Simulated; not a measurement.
# Al2BAs3: computed properties

All numbers below come from DFT PBE, scalar-relativistic, plane waves, PAW.

Plane waves to 420 eV, a k mesh through Γ of 10×10×6 on the computed 6-atom cell and Gaussian smearing (0.10 eV); no spin polarisation.

The structure is relaxed at this level of theory with its symmetry kept, and needn't be the ground state of this composition.

```cif
data_structure
_symmetry_space_group_name_H-M 'P-4m2'
_symmetry_Int_Tables_number 115
_cell_length_a 3.2869
_cell_length_b 3.2869
_cell_length_c 8.9379
_cell_angle_alpha 90.000
_cell_angle_beta 90.000
_cell_angle_gamma 90.000
_cell_volume 96.56
loop_
_atom_site_label
_atom_site_type_symbol
_atom_site_symmetry_multiplicity
_atom_site_Wyckoff_symbol
_atom_site_fract_x
_atom_site_fract_y
_atom_site_fract_z
_atom_site_occupancy
Al1 Al 2 g 0.50000 0.00000 0.76710 1
B1 B 1 b 0.50000 0.50000 0.00000 1
As1 As 2 g 0.50000 0.00000 0.39084 1
As2 As 1 a 0.00000 0.00000 0.00000 1
```

```json
{
  "Space group": "P-4m2 (No. 115)",
  "Volume per atom": "16.09 Å³",
  "Formation energy from the elements' standard states (uncorrected)": "+0.422 eV/atom",
  "Kohn–Sham band gap": "none (metal)",
  "Density of states at the Fermi level": "2.9 states/eV per cell",
  "Orbital (Löwdin) character within 0.5 eV of the Fermi level": "As 4p 52 %, B 2p 13 %, Al 3p 12 %, Al 3s 11 %",
  "Bader charge by site (e)": "Al (2 in the cell) 1.54, B (1 in the cell) -0.62, As (2 in the cell) -0.85, As (1 in the cell) -0.76"
}
```

The cell holds layers, chains or molecules and no dispersion correction was added, so their binding is poorly described.

Another cell of Al2BAs3 relaxed alike, in P4mm, lies 226 meV/atom lower, so this cell isn't the stable form at this level.

The cell was found from a structure generator's guess, not taken from experiment. Löwdin shares on free-atom orbitals overweight diffuse shells.

Wall times with 6 atoms in the input, where recorded: PBE single point, 6 min; PBE cell relaxation (2 runs), 4.4 to 14 min each. They ran on one thread of AMD EPYC (Zen 3). Launch command: `dft run input.yaml --threads 1 --pin off --max-ram 2560MiB --backend cpu --events-out ev --progress --plain --runs-dir out`. This isn't a like-for-like benchmark. The hosts were shared with other jobs. The program was a development build.
